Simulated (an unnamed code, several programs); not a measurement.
An ordered 4-atom cell of Al₂SbP on the zincblende lattice (P-4m2), relaxed with PBE in the unnamed code (plane waves, PAW): space group P-4m2 (No. 115), tetragonal; a = 4.140 Å, c = 5.869 Å in the conventional setting, 25.15 Å³ an atom. P is surrounded by 4 Al at 2.45 Å; Al is surrounded by 2 P at 2.45 Å and 2 Sb at 2.64 Å; Sb is surrounded by 4 Al at 2.64 Å. The cell was then scaled with its shape and fractional coordinates held, which makes it stiffer than a relaxed compression. The calculation is spin-unpolarised, and the structure need not be a phase that has been made.

| V (Å³/atom) | E (meV/atom) |
| --- | --- |
| 23.637 | 20.14 |
| 24.391 | 4.80 |
| 25.145 | 0.00 |
| 26.654 | 16.00 |

(1) Pass a cubic E = c₀ + c₁u + c₂u² + c₃u³, with u = V − 24.957 Å³, through these points.

(2) Where is the minimum, and what bulk modulus follows?

(3) Predict the energy and the pressure at the withheld volume, 25.900 Å³.

## Answers

(1) c₀ = 0.29, c₁ = -3.093, c₂ = 8.273, c₃ = -0.5871 (meV and Å³).

(2) dE/du = 0 at u = +0.191, so V₀ = 25.15 Å³. B = V₀ d²E/dV² = 25.15 × (2c₂ + 6c₃u) = 25.15 × 15.874 = 399 meV/Å³, and 1 meV/Å³ is 0.16022 GPa: 64 GPa. A third-order Birch-Murnaghan fit to all five points gives 25.15 Å³ and 63 GPa.

(3) With u = +0.943: E ≈ 4.24 meV and P = −dE/dV ≈ -1.75 GPa. The run gives 4.18 meV and, from its stress, -1.74 GPa.

Timing: 5 of the runs behind this (PBE single point; inputs of 4 atoms) took 2.4 to 2.6 s of wall time each (median 2.5 s), on 2 threads of Arm Neoverse V2. Launch command: `dft run input.yaml --threads 2 --pin off --max-ram 2764MiB --backend cpu --events-out ev --progress --plain --runs-dir out`. The hosts were shared, so the times are rough. The unnamed code was a development build.
